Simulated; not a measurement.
## One input, then a changed one: CaHg (CsCl type)

First run: DFT, PBE, all-electron LAPW, scalar-relativistic.

Command: `dft run input.yaml --threads 1 --pin off --max-ram 2048MiB --backend cpu --events-out ev --progress --plain --runs-dir out` It took 24 s on 1 thread of Arm Neoverse V1, on a shared host, peak memory 0.36 GiB.

```yaml
crystal:
  lattice:
    - [3.7998944546, 0.0, 0.0]
    - [0.0, 3.7998944546, 0.0]
    - [0.0, 0.0, 3.7998944546]
  atoms:
    - { symbol: Ca, position: [0.0, 0.0, 0.0] }
    - { symbol: Hg, position: [0.5, 0.5, 0.5] }
kpoints:
  mp_grid: { grid: [10, 10, 10] }
  band_path:
    path:
      - [0.0, 0.0, 0.0]
      - [0.0, 0.5, 0.0]
      - [0.5, 0.5, 0.0]
      - [0.0, 0.0, 0.0]
      - [0.5, 0.5, 0.5]
      - [0.0, 0.5, 0.0]
      - [0.5, 0.5, 0.5]
      - [0.5, 0.5, 0.0]
    npoints: 14
scf:
  occupations: { method: fermi_dirac, width: 0.05 }
hamiltonian:
  xc: pbe
  pseudopotentials: { kind: all_electron, lapw: { basis_error: 0.0005 } }
output:
  forces: true
  stress: true
  eigenvalues: true
  populations: true
  dos: { projected: true, de: 0.2, e_range: [-14, 8] }
```

The cell comes from a relaxation on PAW files under the same functional, begun from a prototype that needn't be the stable phase.

It converges in 10 SCF iterations at a pressure of -0.02 GPa.

The input is then changed:

```diff
   occupations: { method: fermi_dirac, width: 0.05 }
+  mixing: { algorithm: anderson, beta: 0.05 }
 hamiltonian:
   populations: true
-  dos: { projected: true, de: 0.2, e_range: [-14, 8] }
```

Q: Predict the outcome of the changed run.

A: It converges in 15 SCF iterations at a pressure of -0.02 GPa, free energy 0.0 meV/atom against the first run's. Results part of its log:
```
SCF 1 converged in 15 iterations: F = -552345.457203 eV  dr2 = 8.08e-8
NSCF: frozen V_eff on 99 k-points
SCF converged after 15 iterations
Stability not checked: this state was not tested for a lower state beside it, because the mixer in use, unlike msr1, does not test its closes by its own steps (another_mixer; see scf.mixing.algorithm and scf.lower_state_search)
Free energy (F): -552345.457203 eV
Harris-Foulkes:  -552345.457203 eV  (|F-HF|=1.90e-8)
Internal energy: -552345.446625 eV  (E = F + TS)
E sigma→0 (E₀):  -552345.451914 eV
Entropy (-TS):   -0.010578 eV (-5.289 meV/atom)
Fermi energy:    12.043844 eV
--- Per-component energies (eV) ---
  E_band       = -1683.646724
  E_kinetic    = 629391.144588
  E_xc         = -11119.802066
  E_electrostatic = -1170616.789146  (all electrons and nuclei)
  E_smearing   = -0.010578  (= −TS)
  E_closure    = 0.000000  (closes the sum)
  E_atoms      = -552342.232998  (free atoms, spherical and without spin; not in F)
  Σ components = -552345.457203   (vs F -552345.457203, Δ=0.00e0)
  Basis errors (estimates in eV, not in F): energy 1.4e-4 per atom: plane waves 1.2e-4 (6.3e-5 summed), levels above the bands 4.3e-41, relativity 6.0e-9, radial functions 1.8e-5, core shells 1.9e-7; eigenvalues (radial functions only) 1.0e-6; not estimated: angular momenta, meshes, grids; target (lapw.basis_error) 5.0e-4; muffin-tin radii Ca 1.533 Å, Hg 1.758 Å
--- Forces (eV/Å), atoms counted from 1 ---
  atom   1  Ca    -0.00000000     0.00000000    -0.00000000
  atom   2  Hg     0.00000000     0.00000000     0.00000000
  max |Σ_I F_I| component: 1.25e-30 eV/Å
--- Stress (GPa, compression-positive) ---
       -0.022440       0.000000       0.000000
        0.000000      -0.022440       0.000000
        0.000000       0.000000      -0.022440
  P = ⅓ Tr σ = -0.0224 GPa (-0.224 kbar)
--- Band table (eV; the first three rows and the last of 56) ---
  k-point 0: bands = ["-103.0968", "-81.1059", "-81.1011", "-81.1011", "-81.1011", "-81.0972", "-81.0972", "-81.0972", "-51.5087", "-51.5087", "-51.5087", "-29.3310", "-10.2951", "-10.2951", "-10.2951", "4.7531", "4.7531", "4.9832", "5.1994", "5.1994", "5.1994", "13.8817", "13.8817", "16.4228", "16.4228", "16.4228", "16.4760"]
  k-point 1: bands = ["-103.0968", "-81.1059", "-81.1011", "-81.1011", "-81.1011", "-81.0972", "-81.0972", "-81.0972", "-51.5089", "-51.5087", "-51.5087", "-29.3303", "-10.3061", "-10.2943", "-10.2943", "4.7608", "4.7853", "5.1041", "5.1873", "5.1873", "5.2026", "13.6532", "13.8781", "15.7440", "15.7440", "15.9874", "16.4110"]
  k-point 2: bands = ["-103.0968", "-81.1059", "-81.1011", "-81.1011", "-81.1011", "-81.0972", "-81.0972", "-81.0972", "-51.5093", "-51.5087", "-51.5087", "-29.3285", "-10.3347", "-10.2924", "-10.2924", "4.7811", "4.8537", "5.1560", "5.1560", "5.2110", "5.4791", "12.7219", "13.8684", "15.1722", "15.1722", "15.7667", "16.3803"]
  k-point 55: bands = ["-103.0967", "-81.1059", "-81.1011", "-81.1011", "-81.1011", "-81.0972", "-81.0972", "-81.0972", "-51.5101", "-51.5101", "-51.5101", "-29.3101", "-10.3793", "-10.3793", "-10.3793", "4.8772", "4.8772", "4.8772", "5.4868", "5.4868", "10.3006", "11.5190", "11.5190", "11.5190", "17.0328", "17.0328", "17.0328"]
--- Löwdin populations: 2 sites ---
  site symbol       q [e]
     0     Ca     19.2030
     1     Hg     79.6867
  spilling = 0.011103 (of n_electrons = 100.000000)
```
